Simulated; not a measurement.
Results at the PBE0-D4/def2-TZVP geometry: HOMO–LUMO gap (B3LYP/def2-TZVPP) 5.70 eV; HOMO energy (ωB97M-V/def2-TZVPP) -9.35 eV; LUMO energy (PBE0/def2-TZVPP) -0.91 eV.

(1) Which molecule gave them?
A. `C=C=O`
B. `O=C1C=CC(=O)O1`
C. `c1cc[se]c1`
D. `Clc1cccc2ccccc12`

## Answers

(1) A. The others give `Clc1cccc2ccccc12`: 4.62, -8.33, -1.44; `O=C1C=CC(=O)O1`: 5.04, -11.13, -3.22; `c1cc[se]c1`: 5.89, -8.96, -0.57.

B3LYP here is the variant with VWN-RPA as its local correlation; programs differ in this.

Wall times of runs on species here: PBE0-D4/def2-TZVP vibrational analysis (3 runs), 21 s to 2.5 min each. They ran on 2 to 4 threads of Arm Neoverse V1 (where recorded). Some shared hosts; development build.
